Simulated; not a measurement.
These are results of DFT PBE, scalar-relativistic, plane waves, PAW, not measurements. The screen uses 420 eV, coarse Γ-centred meshes (up to 0.6 Å⁻¹ on the start cell), Gaussian smearing of 0.2 eV, tolerances of 0.08 eV/Å and 0.8 GPa and 16 steps at most, with the symmetry of each start kept. No spin polarisation. Energies are free energies per atom, good to about 0.1 eV/atom between metallic cells, end volumes are rough, and groups of ends are read at 0.1 Å.

Two trial cells of Mg₂BeS₅, not yet relaxed:

A.

```
Mg Be S
1.0
     6.78813    0.00000    0.00000
     0.00000    3.58625    3.24902
     0.00000   -3.58625    3.24902
Mg Be S
2 1 5
Direct
  0.50000 0.43019 0.09892
  0.50000 0.09892 0.43019
  0.00000 0.90966 0.90966
  0.19617 0.73367 0.17937
  0.80383 0.17937 0.73367
  0.19617 0.17937 0.73367
  0.80383 0.73367 0.17937
  0.50000 0.06652 0.06652
```

B.

```
Mg Be S
1.0
     4.09433    0.00000    0.00000
     0.00000    4.09433    0.00000
     0.00000    0.00000    8.93976
Mg Be S
2 1 5
Direct
  0.00000 0.00000 0.00000
  0.50000 0.50000 0.50000
  0.00000 0.00000 0.50000
  0.00000 0.50000 0.26113
  0.50000 0.00000 0.73887
  0.50000 0.00000 0.26113
  0.00000 0.50000 0.73887
  0.50000 0.50000 0.00000
```

Problem. Compare their energies before and after the relaxation.

Solution. As given, B is lower by 0.53 eV/atom. Relaxed, A is lower by 0.35 eV/atom, so the order turns round. A goes from Amm2 at 19.8 Å³/atom to Cmmm at 23.6 Å³/atom and gains 1.28 eV/atom. B goes from P4/mmm at 18.7 Å³/atom to P4/mmm at 20.0 Å³/atom and gains 0.41 eV/atom. The closest pair in A goes from Mg–S at 1.75 Å to Be–S at 2.25 Å. The closest pair in B goes from Mg–Be, Mg–S and S–S at 2.90 Å to Be–S and Mg–S at 2.56 Å. At the end: counting S atoms around Be and Mg (those within 1.25 times the shortest such distance or 1.15 times the sum of covalent radii; the shortest distance is added where it exceeds 1.18 times the sum of covalent radii; a slash parts the counts of unlike sites), A has Mg 6, Be 4 and B has Mg 4/8, Be 8 from 2.6 Å. A holds S–S units of three or more atoms (shortest 2.40 Å); in B the shortest S–S distance is 2.71 Å. The lowest end among all the guesses of this search lies 0.17 eV/atom under the better of the two.

No dispersion correction is applied, so the spacing and binding between layers, chains or molecules are poorly described (P4/mmm), and this can change margins and order among such cells.

Of two of the runs behind this (PBE cell relaxation; inputs of 8 atoms), the shorter needed 24 s of wall time and the longer 55 s, on one thread of Intel Xeon 6975P-C (Granite Rapids). Launch command: `dft run input.yaml --threads 1 --pin off --max-ram 2560MiB --backend cpu --events-out ev --progress --plain --runs-dir out`. The hosts were shared, and the program was a development build.
